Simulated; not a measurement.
Method: DFT PBE, scalar-relativistic, plane waves, PAW. All cells share a 420 eV cutoff and Γ-centred k meshes spaced at most about 0.3 Å⁻¹ (about 0.25 or finer for metals, 2π included). No spin polarisation in the final relaxations.

Temperature and zero-point effects are left out.

Two relaxed structures of HfPdSe₂:

A.

Space group P-6m2 (No. 187). a = 3.685 Å, b = 3.685 Å, c = 6.834 Å, α = 90.00°, β = 90.00°, γ = 120.00°
```tsv
atom	site	symmetry	x	y	z
Hf	1a	-6m2	0.0000	0.0000	0.0000
Pd	1b	-6m2	0.0000	0.0000	0.5000
Se	2i	3m.	0.6667	0.3333	0.2451
```

B.

Space group P-3m1 (No. 164). a = 3.798 Å, b = 3.798 Å, c = 6.397 Å, α = 90.00°, β = 90.00°, γ = 120.00°
```csv
atom,site,symmetry,x,y,z
Hf,1b,-3m.,0.0000,0.0000,0.5000
Pd,1a,-3m.,0.0000,0.0000,0.0000
Se,2d,3m.,0.3333,0.6667,0.2504
```

Task: Which would you expect to be lower, and how large is the difference?

Result: B is lower, by 125 meV/atom. A has space group P-6m2 (No. 187), 20.1 Å³/atom and no gap on its mesh; B has space group P-3m1 (No. 164), 20.0 Å³/atom and no gap. Counting Se atoms around Hf and Pd (those within 1.25 times the shortest such distance or 1.15 times the sum of covalent radii), A and B both have Hf 6, Pd 6. Both come from invented guesses.

These runs have no spin–orbit coupling, which can matter for Hf. The zero gap of P-3m1 may come from the functional, which often closes small gaps, or the cell may be a true semimetal. Cells relaxed within their symmetry can be saddle points.

Timing: of two of the runs behind this (PBE cell relaxation; inputs of 4 atoms), the shorter took 93 s of wall time and the longer 2.1 min, on one thread of Intel Xeon at 2.7 GHz. Launch command: `dft run input.yaml --threads 1 --pin off --max-ram 2560MiB --backend cpu --events-out ev --progress --plain --runs-dir out`. The hosts were shared, so the times are rough. The program was a development build.
